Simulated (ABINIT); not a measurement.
ZrAs:

```
Zr As
1.0
     3.10380    0.00000    0.00000
    -1.55190    2.68797    0.00000
     0.00000    0.00000    5.40108
Zr As
1 1
Cartesian
  0.0000 0.0000 0.0000
  0.0000 0.0000 2.7005
```

The cell was built by a generator and needn't be a form met in nature.

| Item | Value |
| --- | --- |
| Program | ABINIT 10.8.3 (patched build) |
| Task | single point |
| Functional | PBE |
| Potentials or basis | JTH PAW PBE v2.0 |
| Cutoff | 463 eV |
| k mesh | 10 × 10 × 5 |
| Occupations | fermi-dirac, width 0.05 eV |
| Spin | no spin polarisation |

On this cell: pressure 0.0 GPa; largest force under 0.003 eV/Å; band gap on the k mesh none (metal or under the smearing width).

The same run follows on a disturbed copy (atoms moved at random, drawn with an rms of 0.05 Å):

```
CELL_PARAMETERS angstrom
3.10380 0.00000 0.00000
-1.55190 2.68797 0.00000
0.00000 0.00000 5.40108
ATOMIC_POSITIONS crystal
Zr 0.98796 0.00141 0.00167
As 0.01482 0.02166 0.49756
```

What changes?

The energy (extrapolated to zero smearing) moves by -0.5 meV/atom; pressure 0.0 GPa; largest force 0.226 eV/Å; band gap on the k mesh none (metal or under the smearing width).

Forces in eV/Å, atoms in the order of the input:
```
Zr  -0.055 -0.059 -0.211
As   0.055  0.059  0.211
```

Stress tensor (GPa, compression positive):
```
 0.20  0.00  0.07
 0.00  0.20  0.07
 0.07  0.07 -0.51
```

Time and hardware: of two timed runs behind this (PBE single point; inputs of 2 atoms), the shorter took 27 s of wall time and the longer 2.4 min, on one thread of Arm Neoverse V1. Launch command: `abinit run.abi > log 2>&1`. The hosts were shared with other jobs, which can slow a run.
